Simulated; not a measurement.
Method: DFT PBE, scalar-relativistic, plane waves, PAW. All cells share a 420 eV cutoff and Γ-centred k meshes spaced at most about 0.3 Å⁻¹ (2π included). No spin polarisation.

All energies are static (0 K, no zero-point motion).

Task: Order these relaxed structures of Be3Te2O by energy, lowest first, with the energy over the lowest of them.
A.

Space group P-62m (No. 189). a = 6.189 Å, b = 6.189 Å, c = 5.686 Å, α = 90.00°, β = 90.00°, γ = 120.00°
```json
{"atom": "Be", "site": "3f", "symmetry": "m2m", "x": "0.7495", "y": "0.0000", "z": "0.0000"}
{"atom": "Te", "site": "2c", "symmetry": "-6..", "x": "0.3333", "y": "0.6667", "z": "0.0000"}
{"atom": "O", "site": "1a", "symmetry": "-62m", "x": "0.0000", "y": "0.0000", "z": "0.0000"}
```

B.

Space group Cm (No. 8). a = 6.157 Å, b = 10.789 Å, c = 4.024 Å, α = 90.00°, β = 123.39°, γ = 90.00°
```
atom  site  symmetry       x       y       z
  Be    4b         1  0.7956  0.8738  0.7569
  Be    2a         m  0.2164  0.0000  0.9025
  Te    4b         1  0.5106  0.8341  0.0086
   O    2a         m  0.9513  0.0000  0.8476
```

Result: B (0 meV/atom), A (88 meV/atom). Counting O or Te atoms around Be (for each partner element, those within 1.25 times its shortest distance or 1.15 times the sum of covalent radii, where it is the nearest in units of that sum or under 1.3; a slash parts the counts of unlike sites): B has Be 3/4; A has Be 3. Origin: A, invented; B, invented, then shaken at random and relaxed again.

No dispersion correction is applied, so the spacing and binding between layers, chains or molecules are poorly described (P-62m), and this can change margins and order among such cells. These runs have no spin–orbit coupling, which can matter for Te. Cells relaxed within their symmetry can be saddle points. Some candidate types were left out of the draw beforehand, so a known form may be missing.
